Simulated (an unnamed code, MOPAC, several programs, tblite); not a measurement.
Energy against volume for MgS (zincblende), at fixed shape and fractional coordinates, computed by several methods (PBE and r2SCAN, where shown, with plane waves in the unnamed code); the cell shown is that of r2SCAN. The symmetry is F-43m (No. 216, cubic); conventional cell a = 5.662 Å, 22.69 Å³ an atom. Mg is surrounded by 4 S at 2.45 Å; S is surrounded by 4 Mg at 2.45 Å. No spin polarisation. The prototype was imposed, so other structures may be more stable. Energies count from each curve's lowest point; fits are third-order Birch-Murnaghan.

Space group F-43m (No. 216). a = 5.662 Å, b = 5.662 Å, c = 5.662 Å, α = 90.00°, β = 90.00°, γ = 90.00°
```json
{"atom": "Mg", "site": "4a", "symmetry": "-43m", "x": "0.0000", "y": "0.0000", "z": "0.0000"}
{"atom": "S", "site": "4d", "symmetry": "-43m", "x": "0.2500", "y": "0.2500", "z": "0.7500"}
```

GFN1-xTB (tblite), on the shape of the cell shown, as a cluster of 64 atoms at the zone centre:
```tsv
V (Å³/atom)	E (meV/atom)
19.964	23.04
21.325	0.00
22.686	7.82
24.047	36.96
25.409	80.97
```
This method gives a far smaller gap than DFT, or none.
V₀ = 21.59 Å³ an atom and B₀ = 53 GPa.

r2SCAN, on the shape of its own relaxed cell:
```tsv
V (Å³/atom)	E (meV/atom)
21.325	17.04
22.006	4.07
22.686	0.00
23.367	3.59
24.047	13.76
```
V₀ = 22.69 Å³ an atom and B₀ = 60 GPa.

light PBE (260 eV, its own mesh), on the shape of the cell shown:
```csv
V (Å³/atom),E (meV/atom)
20.871,44.30
21.779,16.48
22.686,2.33
23.594,0.00
24.501,9.22
25.409,31.60
```
The points scatter about a smooth fit, as a low cutoff and a light mesh can make them, so no fit is quoted.

PBE, on the shape of its own relaxed cell:

| V (Å³/atom) | E (meV/atom) |
| --- | --- |
| 21.725 | 16.09 |
| 22.419 | 3.86 |
| 23.112 | 0.00 |
| 23.805 | 3.33 |
| 24.499 | 12.85 |

V₀ = 23.12 Å³ an atom and B₀ = 55 GPa.

PM7 (MOPAC), on the shape of the cell shown, as a cluster of 64 atoms at the zone centre:

| V (Å³/atom) | E (meV/atom) |
| --- | --- |
| 19.964 | 0.00 |
| 21.325 | 53.94 |
| 22.686 | 123.23 |
| 24.047 | 213.46 |
| 25.409 | 313.70 |

The lowest point is an end point, so the minimum isn't bracketed.

Wall times, where recorded: PBE single point in the unnamed code (11 runs, 2 atoms), 0.55 to 1.1 s each on 2 threads; r2SCAN single point in the unnamed code (5 runs, 2 atoms), 2.4 to 2.7 s each on 2 threads. They ran on Arm Neoverse N1. Each time covers all that its run computed. The hosts were shared, and the unnamed code was a development build.
